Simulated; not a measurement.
**Relaxing Ba₃N**

These are results of DFT PBE, scalar-relativistic, plane waves, PAW, not measurements. Cutoff 420 eV, Γ-centred k mesh, Gaussian smearing, no spin polarisation in the final step.

Ba₃N was placed on the Li3N structure type (P6/mmm, No. 191), with Ba in place of Li, at a guessed volume.

```
Ba N
1.0
     5.94076    0.00000    0.00000
    -2.97038    5.14485    0.00000
     0.00000    0.00000    6.26985
Ba N
3 1
Direct
  0.00000 0.00000 0.50000
  0.33333 0.66667 0.00000
  0.66667 0.33333 0.00000
  0.00000 0.00000 0.00000
```

Steps on the 12×12×8 mesh (4 atoms). 6 of 8 steps are shown, and the free energy counts from the last. Trial steps that were taken back and renewals of the plane-wave basis can be among the rows.

```
step  ΔF (meV/atom) V (Å³/atom) P (GPa)
   1          216.2        47.91    -3.90
   2           99.9        43.26    -3.18
   3           23.7        39.28    -1.84
   4           -1.1        36.11     0.21
   6            0.0        36.36    -0.05
   8            0.0        36.30     0.00
```

A final relaxation ran on a 12×12×10 mesh. The relaxed crystal, P6/mmm (No. 191):

```cif
data_structure
_symmetry_space_group_name_H-M 'P6/mmm'
_symmetry_Int_Tables_number 191
_cell_length_a 5.5822
_cell_length_b 5.5822
_cell_length_c 5.3805
_cell_angle_alpha 90.000
_cell_angle_beta 90.000
_cell_angle_gamma 120.000
_cell_volume 145.20
loop_
_atom_site_label
_atom_site_type_symbol
_atom_site_symmetry_multiplicity
_atom_site_Wyckoff_symbol
_atom_site_fract_x
_atom_site_fract_y
_atom_site_fract_z
_atom_site_occupancy
Ba1 Ba 1 b 0.00000 0.00000 0.50000 1
Ba2 Ba 2 c 0.33333 0.66667 0.00000 1
N1 N 1 a 0.00000 0.00000 0.00000 1
```

```
Volume per atom          : 36.30 Å³
Density                  : 4.87 g/cm³
Energy over the elements : 0.23 eV/atom
Gap on the 12×12×10 mesh : 0 eV (a metal)
```

Energies over the elements count from the elements' standard structures at the same level (N₂ as a molecule), with no empirical corrections.

The final run used a 12×12×10 mesh on its 4-atom cell and 0.10 eV smearing. For metals, differences of a few meV/atom aren't resolved.

A structure relaxed within its symmetry needn't be a true minimum.

Cost: 3 runs of about 2.9 core-minutes in all, on Intel Xeon Platinum 8488C (Sapphire Rapids) (shared hosts).